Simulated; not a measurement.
**LaS (rocksalt structure)**

**The experiment.** The Crystallography Open Database holds a cell as deposited of cubic LaS (space group Fm-3m), temperature not stated (1970): a = 5.854 Å, 25.08 Å³/atom.

Level of theory: DFT, HSE06, scalar-relativistic, no spin polarisation; plane waves to 420 eV with PAW datasets, 6×6×6 k-mesh, Gaussian smearing of 0.05 eV. The datasets are the program's generated set soft_2.

```cif
data_structure
_symmetry_space_group_name_H-M 'Fm-3m'
_symmetry_Int_Tables_number 225
_cell_length_a 5.8550
_cell_length_b 5.8550
_cell_length_c 5.8550
_cell_angle_alpha 90.000
_cell_angle_beta 90.000
_cell_angle_gamma 90.000
_cell_volume 200.71
loop_
_atom_site_label
_atom_site_type_symbol
_atom_site_symmetry_multiplicity
_atom_site_Wyckoff_symbol
_atom_site_fract_x
_atom_site_fract_y
_atom_site_fract_z
_atom_site_occupancy
La1 La 4 b 0.50000 0.00000 0.00000 1
S1 S 4 a 0.00000 0.00000 0.00000 1
```

The start was a prototype's sites filled with these elements; the Crystallography Open Database holds the compound in this structure.

The cell above was scaled in volume, its shape and atoms being fixed by the lattice's symmetry. Energies are counted from the cell above.

The volume is at zero pressure for this level.

```csv
V (Å³/atom),ΔE (meV/atom),P (GPa)
24.09,11.7,3.9
24.59,2.8,1.8
25.09,0.0,0.0
25.59,2.7,-1.7
26.09,10.2,-3.1
```

What do the points give for the equilibrium volume, the bulk modulus and its pressure derivative (third-order Birch–Murnaghan)?

V0 = 25.09 Å³/atom, B0 = 87 GPa, B0′ = 4.5.

B0·V0 = 87.1 GPa × 25.09 Å³ = 13.65 eV/atom sets the scale: near the minimum ΔE ≈ ½ B0 V0 x², with x = V/V0 − 1, and a pressure of 0.9 GPa squeezes the volume by about 1 %. At the ends of the curve: x = −4.0 % predicts 10.9 meV/atom and the run gives 11.7; x = +4.0 % predicts 11.0 meV/atom and the run gives 10.2. Compression costs more and expansion less than the parabola says, since the crystal stiffens as it shrinks; B0′ measures that.

**Against experiment.** HSE06 gives 5.855 Å and 25.09 Å³/atom, +0.0 % in volume (+0.0 % in length) from the database's cell. Agreement this close is partly luck: the calculation is for a static lattice, the crystal has zero-point motion and thermal expansion.

These numbers lack spin–orbit coupling. The cell is a metal with an odd number of electrons, and spin polarisation wasn't tried. Pressures of hybrids are less tightly converged. For a metal under a hybrid functional this mesh is coarse.

Run times: 5 of the runs behind this (HSE06 single point; inputs of 2 atoms) took 21 s to 3.1 min of wall time each (median 25 s), on 4 threads of Intel Xeon Platinum 8259CL (Skylake/Cascade Lake). Launch command: `dft run input.yaml --threads 4 --pin off --max-ram 8192MiB --backend cpu --events-out ev --progress --plain --runs-dir out`. The hosts were shared, so the times are rough. The program was a development build.
